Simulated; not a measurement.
In₂GaN₃, ordered on the zincblende lattice with 6 atoms a cell, 6 atoms and 54 valence electrons in a cell of about 85 Å³, was run 6 times in a plane-wave code, each time on 4 threads of Arm Neoverse V2, on a shared host. The times are single readings and vary with the host's load.

| run | k mesh | irreducible k | cutoff (eV) | plane waves | bands | SCF iterations | wall time | peak host memory (GiB) |
| --- | --- | --- | --- | --- | --- | --- | --- | --- |
| relaxation, PBE | 10×10×10 | 102 | 420 | 1697 | 33 | 67 | 50 s | 0.54 |
| relaxation, r2SCAN | 10×10×10 | 102 | 500 | 2159 | 33 | 30 | 59 s | 0.72 |
| bands, PBE | 10×10×10 | 102 | 420 | 1649 | 32 | 7 | 8.8 s | 0.51 |
| single point, r2SCAN | 10×10×10 | 102 | 500 | 2159 | 32 | 8 | 18 s | 0.67 |
| single point, HSE06 | 6×6×6 | 30 | 420 | 1649 | 32 | 23 | 3.4 min | 4.2 |
| single point, PBE+SOC | 10×10×10 | 102 | 420 | 1649 | 64 | 9 | 53 s | 1.4 |

The slowest run (single point, HSE06) took about 23 times as long as the quickest (bands, PBE).

Only the levels marked +SOC include spin-orbit coupling.
